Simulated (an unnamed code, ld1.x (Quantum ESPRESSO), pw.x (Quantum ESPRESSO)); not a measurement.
**iron (bcc): variants of one ultrasoft potential in the solid**

```
Element                 : iron (Fe)
Generator               : ld1.x (Quantum ESPRESSO) 7.5
Type                    : ultrasoft
Functional              : PBEsol
Relativity              : scalar-relativistic
Frozen core             : [Ne] 3s2
Valence charge          : 14
Reference configuration : 3p6 3d6 4s2 4p0
Partial waves           : 4s (bound): rcut 1.70, rcutus 2.35 bohr; 4s channel at 0.85 Ry: rcut 1.70, rcutus 2.35 bohr; 3p (bound): rcut 1.20, rcutus 1.35 bohr; 4p (bound, empty): rcut 1.20, rcutus 1.35 bohr; 3d (bound): rcut 1.40, rcutus 1.50 bohr; 3d channel at 0.2 Ry: rcut 1.40, rcutus 1.50 bohr
Local potential         : all-electron potential smoothed inside 1.50 bohr (lloc = -1)
Core correction         : none
Augmentation charge     : PSQ, inside the norm-conserving radii
```

Crystal test: bcc Fe in pw.x 7.5, no spin, 17³ k-points, Fermi–Dirac smearing 0.01 Ry, cutoffs set for each file from its atomic test. The reference is all-electron LAPW (unnamed code) with the same functional, mesh and smearing; V0 and B0 come from Birch–Murnaghan fits to the pressures at five volumes. Errors are pseudo minus all-electron; Δ is the rms difference of the E(V) curves that follow from these fits, minima aligned, over ±6 % about the mean V0. Mesh and smearing are coarse, so the numbers serve the comparison and aren't converged zero-temperature values; the lattice is a test structure that the element need not adopt. Spin polarisation and strong correlation are left out, which matters for this element.

All-electron: a0 = 2.728 Å (V0 = 10.15 Å³/atom), B0 = 292.0 GPa.

Base: The largest radius (2.35 bohr) exceeds half the bond length (2.23 bohr), so the spheres overlap, which is one possible source of error among others. This is a poor potential for the solid. Atomic configuration tests: 1 of 7 tests not solved or not reliable.

2 further variants are left out: they gave no file fit for a test, a broken result, the same result as the base, or pressures whose basis-set error rivals the error shown.

| change | cutoffs (Ry) | pw.x | a0 (Å) | a0 error (%) | B0 error (%) | Δ (meV/atom) | mean pressure error (GPa) |
| --- | --- | --- | --- | --- | --- | --- | --- |
| base | 110/880 | converged | 2.744 | +0.58 | -1.1 | 11.4 | +5.29 |
| reference 3p6 3d6 4s1.75 4p0.25 | 120/900 | converged | 2.732 | +0.16 | -1.8 | 3.0 | +1.36 |
| waves 3p (bound): rcut 1.20, rcutus 1.96 bohr; 4p (bound): rcut 1.20, rcutus 1.96 bohr | 100/800 | converged | 2.739 | +0.39 | -1.0 | 7.7 | +3.60 |

(1) Give the row for: local potential all-electron potential smoothed inside 1.05 bohr (lloc = -1).

## Answers

(1) pw.x: failed (cdiaghg: S matrix not positive definite).

Cost: 4 of the runs behind this took 1.4 to 2.2 s of wall time each, on one thread of Arm Neoverse V2. The hosts were shared, so the times are rough.
